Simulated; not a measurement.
Order these states of In3NiO6 by energy

In3NiO6 is taken as a cell of a measured crystal with one cation replaced (not relaxed), 10 atoms in the cell. One In of COD entry 4343793 is replaced by Ni, with no charge compensation.

```
CELL_PARAMETERS angstrom
2.74350 1.58396 4.83667
-2.74350 1.58396 4.83667
0.00000 -3.16792 4.83667
ATOMIC_POSITIONS crystal
In 0.35731 0.35731 0.35731
Ni 0.14269 0.14269 0.14269
In 0.64269 0.64269 0.64269
In 0.85731 0.85731 0.85731
O 0.54800 0.95200 0.25000
O 0.25000 0.54800 0.95200
O 0.95200 0.25000 0.54800
O 0.45200 0.04800 0.75000
O 0.75000 0.45200 0.04800
O 0.04800 0.75000 0.45200
```

Numbers behind element symbols give the atom's place in this list.

Method: DFT, r2SCAN+U, PAW, plane waves, scalar-relativistic.

| Setting | Value |
| --- | --- |
| Hubbard term (Dudarev form) | U − J = 6.2 eV on Ni d, on Löwdin-orthonormalised all-electron atomic orbitals |
| Plane-wave cutoff | 500 eV |
| k-point mesh | 2×2×2 (Γ-centred) |
| Occupations | Fermi–Dirac smearing, 0.01 eV |

The total moment includes the space between the atomic spheres.

A static U favours moments and orbital order; the result depends on U and need not be the measured state. With one magnetic atom in the cell its copies can only be parallel; orders in a larger cell may lie lower.

The mesh is coarse, so energy differences (and at times their sign) aren't converged.

Only collinear orders within this cell were tried; the true ground state may need a larger cell.

Problem. All of these are converged solutions of the same Hamiltonian in the same cell. Rank them by free energy, lowest first.
A. spin-polarised, site moments Ni2 1.80, O5 0.16, O6 0.16, O7 0.16, O8 0.21, O9 0.21, O10 0.21 μB, total 3.00 μB per cell, no gap on the k-mesh; pressure -4.7 GPa; occupation eigenvalues Ni2 up 1.00 1.00 1.00 1.00 1.00, down 0.09 0.09 0.99 1.00 1.00
B. spin-polarised with opposed moments on main-group atoms, site moments Ni2 1.74, O5 -0.12, O6 -0.12, O7 -0.12, O8 -0.15, O9 -0.15, O10 -0.15 μB, total 1.00 μB per cell, no gap on the k-mesh; pressure -5.0 GPa; occupation eigenvalues Ni2 up 0.98 0.98 1.00 1.00 1.00, down 0.09 0.09 1.00 1.00 1.00
C. non-magnetic (no spin polarisation), no gap on the k-mesh; pressure -7.9 GPa

Solution. B (0.0 meV/atom), A (11.3 meV/atom), C (261 meV/atom).

Time and hardware: 3 timed runs behind this (inputs of 10 atoms) needed 6.8 s to 2.2 min of wall time each, on 4 threads of Intel Xeon Platinum 8488C (Sapphire Rapids). Launch command: `dft run input.yaml --threads 4 --pin off --max-ram 9216MiB --backend cpu --events-out ev --progress --plain --runs-dir out`. The hosts were shared with other jobs. The program was a development build.
